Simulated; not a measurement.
All numbers below come from DFT PBE, scalar-relativistic, plane waves, PAW. Settings: cutoff 420 eV, Γ-centred meshes spaced at most about 0.3 Å⁻¹, and about 0.25 Å⁻¹ or finer for metals (2π included), Gaussian smearing. No spin polarisation.

These are static total energies at zero pressure.

Compare these two cells of La₂NbO₃, each relaxed at this level.

A.

```
La Nb O
1.0
     2.85367    1.64756    3.38489
    -2.85367    1.64756    3.38489
     0.00000   -3.29513    3.38489
La Nb O
2 1 3
Direct
  0.82818 0.82818 0.82818
  0.17182 0.17182 0.17182
  0.50000 0.50000 0.50000
  0.00000 0.50000 0.50000
  0.50000 0.00000 0.50000
  0.50000 0.50000 0.00000
```

B.

```
La Nb O
1.0
     3.28237    0.00000    0.00000
     0.00000    3.28237    0.00000
     0.00000    0.00000    9.37157
La Nb O
2 1 3
Direct
  0.00000 0.50000 0.67243
  0.50000 0.00000 0.32757
  0.00000 0.00000 0.00000
  0.50000 0.50000 0.00000
  0.00000 0.50000 0.39895
  0.50000 0.00000 0.60105
```

**Question.** Which would you expect to be lower, and how large is the difference?

**Answer.** B is lower, by 256 meV/atom. A has space group R-3m (No. 166), 15.9 Å³/atom and no gap on its mesh; B has space group P-4m2 (No. 115), 16.8 Å³/atom and no gap. Counting O atoms around La and Nb (those within 1.25 times the shortest such distance or 1.15 times the sum of covalent radii, 1.27 where that leaves under three), A has La 3, Nb 6 and B has La 5, Nb 4. The lower one is the more open, so pressure narrows the difference. Both come from invented guesses.

In R-3m, P-4m2 an odd number of electrons in the primitive cell allows no gap without spin; a larger cell or a magnetic state could open one. A magnetic state wasn't ruled out in cells without spin, among them R-3m, P-4m2. Cells relaxed within their symmetry can be saddle points.
